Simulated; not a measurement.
**Ta started on a Hf site in monoclinic HfO2, 96 atoms, charge −1**

Theory: DFT, PBEsol, PAW, plane waves.

Command:

```sh
dft run in.yaml --threads 8 --pin off --max-ram 118750MiB --runs-dir r --events-out ev --progress --plain --backend cuda --devices 0,
```

The input less its lattice and atoms (starting moments on atoms near the defect: 2 μB in all):

```yaml
crystal:
  symmetry: { detect: false }
kpoints:
  mp_grid: { grid: [1, 1, 1], shift: [0.25, 0.25, 0.25] }
hamiltonian:
  xc: pbesol
total_charge: -1
magnetization:
  spin_polarized: true
scf:
  occupations: { method: fermi_dirac, width: 0.01 }
relax:
  f_tol: 0.03
  max_steps: 80
  escape_saddle: false
  adjacent_minimum: "off"
output:
  forces: true
  eigenvalues: true
  populations: true
  charged_corrections: { epsilon: 18 }
```

Start:

```xyz
96
Lattice="10.1920 0.0000 -0.0281 0.0000 10.3531 0.0000 -1.7307 0.0000 10.3983" Properties=species:S:1:pos:R:3 pbc="T T T"
Hf    1.1969    0.2327    1.0675
Hf    0.3404    0.2205    6.3194
Hf    1.2396    5.3772    1.1179
Hf    0.3393    5.4027    6.2882
Hf    6.2970    0.2107    1.0466
Hf    5.4842    0.2421    6.2593
Hf    6.3249    5.3979    1.0415
Hf    3.4385    2.7692    1.5329
Hf    2.5564    2.7949    6.6955
Hf    3.3892    7.9828    1.4722
Hf    2.5454    8.0024    6.6847
Hf    8.5289    2.8142    1.4824
Hf    7.6608    2.8152    6.7029
Hf    8.5275    7.9603    1.5169
Hf    7.7054    7.9491    6.6779
Hf    2.9673    4.9743    4.1236
Hf    2.1508    4.9430    9.2922
Hf    2.9943   10.1297    4.1148
Hf    2.1367   10.1439    9.3131
Hf    8.1085    4.9605    4.0898
Hf    7.2096    4.9472    9.2920
Hf    8.0819   10.1230    4.1074
Hf    7.2465   10.1348    9.2781
Hf    0.7777    2.3544    3.6823
Hf   -0.0396    2.3683    8.8709
Hf    0.7918    7.5297    3.6821
Hf   -0.0523    7.5643    8.9038
Hf    5.9171    2.3668    3.6751
Hf    5.0569    2.3557    8.8574
Hf    5.9234    7.5769    3.6165
Hf    5.0524    7.5123    8.8605
Ta    5.4489    5.3941    6.2337
O     0.0887    1.7616    1.7739
O    -0.8050    1.7294    6.9831
O     0.0546    6.9258    1.7905
O    -0.8174    6.8958    6.9679
O     5.1319    1.7476    1.7579
O     4.3163    1.7485    6.9250
O     5.1569    6.9252    1.7559
O     4.3342    6.9209    6.9780
O     4.5966    4.3676    0.8230
O     3.7050    4.2974    5.9989
O     4.5842    9.5215    0.8259
O     3.7380    9.5077    6.0117
O     9.6665    4.3246    0.7994
O     8.7900    4.3211    5.9711
O     9.7333    9.4739    0.8029
O     8.8231    9.5031    5.9682
O     4.1405    3.4246    3.4110
O     3.2945    3.4353    8.6115
O     4.1941    8.6312    3.4305
O     3.2855    8.6166    8.6298
O     9.2994    3.4640    3.3883
O     8.3969    3.4291    8.5927
O     9.2394    8.6142    3.3795
O     8.3952    8.6126    8.6025
O    -0.3328    0.8403    4.3455
O    -1.2349    0.8719    9.5370
O    -0.3718    6.0072    4.3667
O    -1.2227    6.0348    9.5738
O     4.7501    0.8584    4.3640
O     3.8991    0.8666    9.5116
O     4.6856    6.0029    4.3465
O     3.8289    5.9845    9.5823
O     1.8707    3.9409    2.4894
O     0.9831    3.9244    7.7524
O     1.8359    9.1057    2.4863
O     0.9989    9.1299    7.6996
O     6.9428    3.9520    2.4895
O     6.1120    3.9253    7.6919
O     6.9860    9.1217    2.5182
O     6.0821    9.1051    7.7071
O     2.7772    1.3253    0.0930
O     1.8978    1.3353    5.2598
O     2.7837    6.5163    0.1242
O     1.9514    6.4878    5.2707
O     7.8766    1.3361    0.1025
O     6.9913    1.3368    5.2817
O     7.8539    6.5042    0.0820
O     7.0649    6.5098    5.2798
O     2.3571    1.2456    2.7022
O     1.5018    1.2609    7.9368
O     2.3364    6.4527    2.7314
O     1.4858    6.4527    7.8947
O     7.4735    1.2280    2.7263
O     6.5800    1.2374    7.8510
O     7.4892    6.4103    2.6744
O     6.6231    6.4241    7.8961
O     1.4455    3.8351    5.0872
O     0.5619    3.8394   10.3326
O     1.4605    9.0531    5.1071
O     0.5550    8.9958   10.2579
O     6.5264    3.8423    5.0996
O     5.6704    3.8328   10.3024
O     6.5483    9.0066    5.0873
O     5.6859    9.0420   10.2610
```

Steps:

```csv
step,energy less the first (eV),largest force component (eV/Å)
start,0.000,1.638
1,-0.805,0.593
2,-1.123,0.322
3,-1.131,0.260
4,-1.146,0.025
5,-1.146,0.025
```

End:

```
Hf Ta O
1.0
    10.19203    0.00000   -0.02812
     0.00000   10.35305    0.00000
    -1.73065    0.00000   10.39827
Hf Ta O
31 1 64
Direct
  0.13797 0.02141 0.10387
  0.13774 0.02234 0.60464
  0.13798 0.52127 0.10424
  0.13882 0.52205 0.60374
  0.63824 0.02111 0.10382
  0.63853 0.02147 0.60476
  0.63791 0.52133 0.10486
  0.36112 0.27127 0.14641
  0.36305 0.27337 0.64644
  0.36118 0.77133 0.14670
  0.36268 0.77090 0.64701
  0.86147 0.27155 0.14603
  0.85836 0.27555 0.64584
  0.86056 0.77111 0.14529
  0.85940 0.77018 0.64469
  0.36380 0.47899 0.39835
  0.36042 0.47804 0.89626
  0.36130 0.97838 0.39682
  0.36070 0.97840 0.89587
  0.86127 0.47825 0.39637
  0.85903 0.47873 0.89474
  0.86166 0.97841 0.39624
  0.86022 0.97728 0.89507
  0.13927 0.22890 0.35455
  0.13716 0.22855 0.85301
  0.13884 0.72845 0.35444
  0.13764 0.72835 0.85382
  0.63907 0.22832 0.35497
  0.63897 0.22875 0.85442
  0.63950 0.72818 0.35550
  0.63674 0.72522 0.85175
  0.64354 0.52324 0.60414
  0.03571 0.16828 0.17070
  0.03385 0.16903 0.67053
  0.03531 0.66842 0.17041
  0.03610 0.66880 0.67017
  0.53520 0.16793 0.17125
  0.53524 0.16755 0.67151
  0.53454 0.66718 0.17348
  0.53509 0.66918 0.67087
  0.46368 0.41813 0.08041
  0.46924 0.41887 0.58157
  0.46427 0.91780 0.07993
  0.46373 0.91964 0.57968
  0.96391 0.41807 0.07843
  0.96689 0.41734 0.57678
  0.96421 0.91800 0.07903
  0.96396 0.91886 0.57908
  0.46513 0.33213 0.32957
  0.46350 0.33080 0.83090
  0.46412 0.83121 0.33038
  0.46409 0.83177 0.82997
  0.96563 0.33145 0.32833
  0.96387 0.33340 0.82810
  0.96440 0.83163 0.32861
  0.96417 0.83186 0.82883
  0.03556 0.08168 0.42025
  0.03449 0.08197 0.92088
  0.03685 0.58100 0.41950
  0.03463 0.58154 0.92066
  0.53502 0.08172 0.42093
  0.53479 0.08118 0.92136
  0.53944 0.58117 0.42535
  0.53260 0.58256 0.92404
  0.22405 0.37913 0.24034
  0.22268 0.37932 0.73990
  0.22337 0.87896 0.23993
  0.22270 0.87987 0.74050
  0.72398 0.37860 0.24042
  0.71872 0.37652 0.74268
  0.72328 0.87891 0.23994
  0.72260 0.87860 0.73968
  0.27571 0.12903 0.01032
  0.27611 0.12987 0.51067
  0.27532 0.62898 0.01102
  0.27755 0.62938 0.51020
  0.77625 0.12891 0.01027
  0.77564 0.12964 0.51031
  0.77519 0.62807 0.00915
  0.78270 0.62750 0.50663
  0.27632 0.12084 0.26048
  0.27578 0.12136 0.76054
  0.27698 0.62061 0.26108
  0.27591 0.62086 0.76122
  0.77655 0.12087 0.26016
  0.77628 0.12012 0.76019
  0.77669 0.62091 0.25854
  0.78087 0.62253 0.75825
  0.22636 0.37159 0.49009
  0.22261 0.37069 0.99021
  0.22308 0.87101 0.49004
  0.22318 0.87085 0.99033
  0.72108 0.37137 0.49033
  0.72236 0.37106 0.99154
  0.72298 0.87171 0.48982
  0.72284 0.87006 0.98964
```

Self-consistency was reached.

Time: 17 s of wall time on one NVIDIA GB300 with 8 processor threads, on a host shared with other runs; peak host memory 2.5 GiB.

(1) How much energy did the relaxation gain, and which atom moved most?

The moment started at 2 μB and ended at 2.0 μB; no other spin state is shown. The one k point has no symmetry partners, which can distort the end along one axis.

Results:

(1) 1.15 eV in 5 steps, from a start with small random displacements; atom 63 (O) moved 0.10 Å, the median atom 0.03 Å (drift of the whole cell removed).
